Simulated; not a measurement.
## Migration: Ag started in the widest void in zincblende CdS, 65 atoms, charge +1

Theory: DFT, PBEsol, PAW, plane waves.

Command:

```sh
dft run in.yaml --threads 8 --pin off --max-ram 118750MiB --runs-dir r --events-out ev --progress --plain --backend cuda --devices 0,
```

The input less its lattice and atoms:

```yaml
crystal:
  symmetry: { detect: false }
kpoints:
  mp_grid: { grid: [1, 1, 1], shift: [0.25, 0.25, 0.25] }
hamiltonian:
  xc: pbesol
total_charge: 1
scf:
  occupations: { method: fermi_dirac, width: 0.01 }
neb:
  images: 5
  f_tol: 0.06
  max_iterations: 90
  relax_end_points: true
```

First end, relaxed:

```xyz
65
Lattice="11.6490 0.0000 0.0000 0.0000 11.6490 0.0000 0.0000 0.0000 11.6490" Properties=species:S:1:pos:R:3 pbc="T T T"
Cd    0.0035   11.6483    0.0018
Cd   11.6184   11.6137    5.7963
Cd   11.6236    5.7939   11.6175
Cd    0.0162    5.8227    5.8252
Cd    5.7975   11.6137   11.6173
Cd    5.8271    0.0112    5.8239
Cd    5.8292    5.8230    0.0113
Cd    5.9790    5.9679    5.9685
Cd    2.9137    2.9094    0.0089
Cd    2.7731    2.7658    5.9689
Cd    2.9367    8.7617   11.6168
Cd    2.9132    8.7251    5.8258
Cd    8.7703    2.9316   11.6176
Cd    8.7296    2.9060    5.8268
Cd    8.7363    8.7315    0.0024
Cd    8.7715    8.7672    5.7996
Cd    2.9108    0.0094    2.9070
Cd    2.9372   11.6133    8.7679
Cd    2.7805    5.9662    2.7755
Cd    2.9153    5.8236    8.7213
Cd    8.7694   11.6141    2.9356
Cd    8.7354   11.6471    8.7353
Cd    8.7312    5.8258    2.9085
Cd    8.7750    5.7938    8.7720
Cd    0.0144    2.9088    2.9099
Cd   11.6203    2.9328    8.7663
Cd   11.6200    8.7638    2.9361
Cd    0.0049    8.7304    8.7342
Cd    5.9733    2.7722    2.7696
Cd    5.8303    2.9064    8.7253
Cd    5.8294    8.7246    2.9098
Cd    5.7993    8.7663    8.7686
S     1.4561    1.4528    1.4514
S     1.3692    1.3628    7.3597
S     1.3721    7.3540    1.3708
S     1.4581    7.2744    7.2751
S     7.3614    1.3635    1.3670
S     7.2794    1.4515    7.2751
S     7.2784    7.2736    1.4549
S     7.3723    7.3649    7.3705
S     4.3672    4.3612    1.4957
S     4.3722    4.3639    7.2322
S     4.3652   10.1847    1.4669
S     4.3682   10.1887    7.2623
S    10.1915    4.3611    1.4660
S    10.1935    4.3625    7.2618
S    10.1926   10.1861    1.4441
S    10.1937   10.1880    7.2871
S     4.3661    1.4947    4.3614
S     4.3666    1.4644   10.1876
S     4.3731    7.2329    4.3697
S     4.3673    7.2592   10.1898
S    10.1919    1.4646    4.3624
S    10.1918    1.4414   10.1881
S    10.1931    7.2605    4.3661
S    10.1947    7.2835   10.1925
S     1.5004    4.3604    4.3641
S     1.4711    4.3619   10.1857
S     1.4705   10.1867    4.3629
S     1.4462   10.1858   10.1902
S     7.2402    4.3651    4.3664
S     7.2654    4.3615   10.1902
S     7.2655   10.1878    4.3656
S     7.2882   10.1874   10.1910
Ag    4.3765    4.3643    4.3780
```

The last end differs by the jump below and was relaxed too.

Atom 65 (Ag) jumps. The converged band:

```tsv
image	path length (Å)	energy (eV)	x of the mover (Å)	y (Å)	z (Å)
0	0.00	0.000	4.377	4.364	4.378
1	0.52	0.022	4.571	4.564	4.174
2	1.03	0.052	4.835	4.828	3.906
3	1.52	0.012	5.101	5.094	3.639
4	2.00	-0.082	5.360	5.353	3.377
5	2.49	-0.201	5.612	5.606	3.118
6	2.97	-0.261	5.815	5.808	2.903
```

Highest image (2):

```xyz
65
Lattice="11.6490 0.0000 0.0000 0.0000 11.6490 0.0000 0.0000 0.0000 11.6490" Properties=species:S:1:pos:R:3 pbc="T T T"
Cd   11.6466   11.6406   11.6345
Cd    0.0351    0.0289    5.8240
Cd   11.6126    5.7970   11.6113
Cd   11.6251    5.8142    5.8333
Cd    5.8030   11.6063   11.6112
Cd    5.8203   11.6192    5.8333
Cd    5.8144    5.8083    0.0190
Cd    5.9657    5.9592    6.1060
Cd    2.8573    2.8513    0.0124
Cd    2.9660    2.9600    5.7733
Cd    2.9474    8.7966   11.5832
Cd    2.8520    8.7248    5.8860
Cd    8.8027    2.9414   11.5831
Cd    8.7309    2.8458    5.8859
Cd    8.7175    8.7114    0.0205
Cd    8.8059    8.7999    5.7898
Cd    2.9038   11.6198    2.9163
Cd    2.9146    0.0286    8.7036
Cd    2.6381    5.9655    2.7844
Cd    2.9040    5.8154    8.7619
Cd    8.7776   11.6047    2.9305
Cd    8.7504   11.6400    8.7419
Cd    8.7227    5.8113    2.9225
Cd    8.7787    5.7991    8.7784
Cd   11.6259    2.8978    2.9163
Cd    0.0347    2.9085    8.7036
Cd   11.6108    8.7715    2.9303
Cd   11.6461    8.7443    8.7419
Cd    5.9710    2.6317    2.7834
Cd    5.8214    2.8979    8.7620
Cd    5.8173    8.7166    2.9225
Cd    5.8051    8.7725    8.7783
S     1.4265    1.4204    1.4846
S     1.5112    1.5050    7.2221
S     1.3595    7.4005    1.3239
S     1.4258    7.2396    7.3058
S     7.4067    1.3533    1.3238
S     7.2456    1.4197    7.3059
S     7.2588    7.2527    1.4743
S     7.4142    7.4080    7.3783
S     4.3357    4.3298    1.4609
S     4.3943    4.3882    7.2922
S     4.3751   10.1816    1.4632
S     4.3539   10.1729    7.2782
S    10.1877    4.3691    1.4632
S    10.1789    4.3478    7.2782
S    10.1876   10.1816    1.4290
S    10.2301   10.2240    7.2757
S     4.3922    1.4339    4.3390
S     4.3529    1.4499   10.2024
S     4.3381    7.2731    4.4010
S     4.3764    7.2630   10.1931
S    10.1792    1.4487    4.3772
S    10.2281    1.4531   10.1527
S    10.1899    7.2648    4.3566
S    10.1893    7.2959   10.1968
S     1.4399    4.3862    4.3392
S     1.4560    4.3468   10.2023
S     1.4548   10.1730    4.3771
S     1.4591   10.2221   10.1528
S     7.2794    4.3319    4.4010
S     7.2691    4.3703   10.1931
S     7.2708   10.1839    4.3566
S     7.3020   10.1831   10.1967
Ag    4.8349    4.8282    3.9063
```

What are the barriers forward and back?

0.052 eV forward and 0.313 eV back, at the single k point (¼, ¼, ¼) without its symmetry partners and without charge corrections. The two differ because the ends are different sites or relaxed into different distortions; from the lower end the barrier is the larger one. The one k point singles out an axis, so the ends can be distorted along it and jumps that symmetry makes equal can differ. The highest image climbed; that it is a first-order saddle isn't proved.

Time: 44 s of wall time on one NVIDIA GB300 with 8 processor threads, on a host shared with other runs; peak host memory 3.4 GiB.
